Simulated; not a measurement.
Method: DFT PBE, scalar-relativistic, plane waves, PAW. All cells share a 420 eV cutoff and Γ-centred k meshes spaced at most about 0.3 Å⁻¹ (about 0.25 or finer for metals, 2π included). No spin polarisation.

All energies are static (0 K, no zero-point motion).

Two forms of CsH₆ were relaxed alike.

1.

```cif
data_structure
_symmetry_space_group_name_H-M 'P-62m'
_symmetry_Int_Tables_number 189
_cell_length_a 5.5336
_cell_length_b 5.5336
_cell_length_c 9.1785
_cell_angle_alpha 90.000
_cell_angle_beta 90.000
_cell_angle_gamma 120.000
_cell_volume 243.40
loop_
_atom_site_label
_atom_site_type_symbol
_atom_site_symmetry_multiplicity
_atom_site_Wyckoff_symbol
_atom_site_fract_x
_atom_site_fract_y
_atom_site_fract_z
_atom_site_occupancy
Cs1 Cs 1 a 0.00000 0.00000 0.00000 1
H1 H 6 k 0.29138 0.92167 0.50000 1
```

2.

```cif
data_structure
_symmetry_space_group_name_H-M 'Im-3m'
_symmetry_Int_Tables_number 229
_cell_length_a 8.4900
_cell_length_b 8.4900
_cell_length_c 8.4900
_cell_angle_alpha 90.000
_cell_angle_beta 90.000
_cell_angle_gamma 90.000
_cell_volume 611.97
loop_
_atom_site_label
_atom_site_type_symbol
_atom_site_symmetry_multiplicity
_atom_site_Wyckoff_symbol
_atom_site_fract_x
_atom_site_fract_y
_atom_site_fract_z
_atom_site_occupancy
Cs1 Cs 2 a 0.00000 0.00000 0.00000 1
H1 H 12 e 0.00000 0.00000 0.54455 1
```

Problem. Which is lower in energy, and by how much?

Solution. Cell 1 is lower, by 68 meV/atom. Cell 1 has space group P-62m (No. 189), 34.8 Å³/atom and no gap on its mesh; cell 2 has space group Im-3m (No. 229), 43.7 Å³/atom and no gap. Counting H atoms around Cs (those within 1.25 times the shortest such distance or 1.15 times the sum of covalent radii, 1.27 where that leaves under three; a plus sign parts nearer from farther groups; the shortest distance is added where it exceeds 1.18 times the sum of covalent radii), cell 1 has Cs 12+12 from 5.0 Å and cell 2 has Cs 6+6. Cell 1 and cell 2 both hold H–H pairs as short as in free H₂ molecules. In cell 1, around Cs lie 12 H at 4.95 Å and 6 Cs at 5.53 Å; around H lie 1 H at 0.75 Å, 2 H at 2.67 Å, 1 H at 2.79 Å, 2 H at 3.04 Å, 2 H at 3.23 Å, 2 H at 3.41 Å, 1 H at 3.54 Å, 2 H at 3.78 Å, 2 H at 4.90 Å and 2 Cs at 4.95 Å. In cell 2, Cs is surrounded by 6 H at 3.87 Å and 6 H at 4.62 Å; around H lie 1 H at 0.76 Å, 1 Cs at 3.87 Å, 8 H at 4.28 Å and 1 Cs at 4.62 Å. Both come from invented guesses. The lowest form computed isn't among them: it has space group P6/mmm (No. 191), 25.7 Å³/atom and lies 4 meV/atom below the best shown.

Weakly bound directions are ill-defined at this level, which has no dispersion term (P-62m, Im-3m), and this can change margins and order among such cells. With hydrogen, zero-point motion can shift such differences by 10 meV/atom or more. Cells relaxed within their symmetry can be saddle points. Some candidate types were left out of the draw beforehand, so a known form may be missing.
